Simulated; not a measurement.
# CsMgPH12O10: ¹⁷O NMR of the central transition

Cell: a measured structure from the Crystallography Open Database (COD), ions relaxed with PBE at fixed cell.

```cif
data_CsMgPH12O10
_symmetry_space_group_name_H-M 'F-43m'
_symmetry_Int_Tables_number 216
_cell_length_a 10.0308
_cell_length_b 10.0308
_cell_length_c 10.0308
_cell_angle_alpha 90.000
_cell_angle_beta 90.000
_cell_angle_gamma 90.000
loop_
_atom_site_label
_atom_site_type_symbol
_atom_site_symmetry_multiplicity
_atom_site_Wyckoff_symbol
_atom_site_fract_x
_atom_site_fract_y
_atom_site_fract_z
Cs Cs 4 c 0.7500 0.2500 0.7500
Mg Mg 4 a 0.0000 0.0000 0.0000
H H 48 h 0.2632 0.4416 0.5584
P P 4 d 0.2500 0.7500 0.2500
O16 O 24 f 0.2072 0.5000 0.5000
O22 O 16 e 0.3398 0.6602 0.3398
```

One atom of each set is listed; the run and its k-mesh use a cell of 25 atoms with edges of 7.09, 7.09, 7.09 Å.

Method: Kohn–Sham DFT, r2SCAN, plane waves and PAW, scalar-relativistic, 500 eV cutoff, Γ-centred 4×4×4 k-points, Fermi–Dirac smearing 0.02 eV.

¹⁷O has I = 5/2 and Q = -25.58 mb (Pyykkö 2018); at 16.4 T its Larmor frequency is ν₀ = 94.7 MHz. Only the quadrupole interaction is simulated: positions count from each site's isotropic chemical shift, and shift anisotropy, dipolar and J coupling are left out.

**Question.** Give C_Q, η, the quadrupolar product P_Q = |C_Q|(1 + η²/3)^½, the second-order isotropic shift and the breadth of the pattern (static powder) for each O site.

**Answer.** 

```json
{"site": "O16", "first shell": "2 H at 1.00 Å, 1 Mg at 2.08 Å", "C_Q (MHz)": "7.78", "η": "0.80", "P_Q (MHz)": "8.58", "δ_QIS (ppm)": "-49.3", "breadth (kHz)": "34.6"}
{"site": "O22", "first shell": "1 P at 1.56 Å; also 3 H at 1.64 Å", "C_Q (MHz)": "-5.52", "η": "0.00", "P_Q (MHz)": "5.52", "δ_QIS (ppm)": "-20.4", "breadth (kHz)": "10.0"}
```

δ_QIS = −(ν_Q²/30ν₀²)[I(I+1) − 3/4](1 + η²/3) × 10⁶ ppm with ν_Q = 3|C_Q|/[2I(2I−1)]; it falls as 1/B₀² in ppm, and the breadth as 1/B₀ in kHz.

An axis of threefold or higher order runs through O22, so V_zz lies along it and η is zero.

The largest force is 0.6 eV/Å, so the atoms aren't at the calculated equilibrium and relaxing them would move these values. The entry's hydrogen positions were far off; the other atoms hardly move on relaxation.

Cost: the run behind this (25 atoms in its input) took 45 s of wall time on one thread of Intel Xeon Platinum 8259CL (Skylake/Cascade Lake). The command was `dft run input.yaml --threads 1 --pin off --max-ram 2560MiB --backend cpu --events-out ev --progress --plain --runs-dir out`. The host was shared, and the program was a development build.
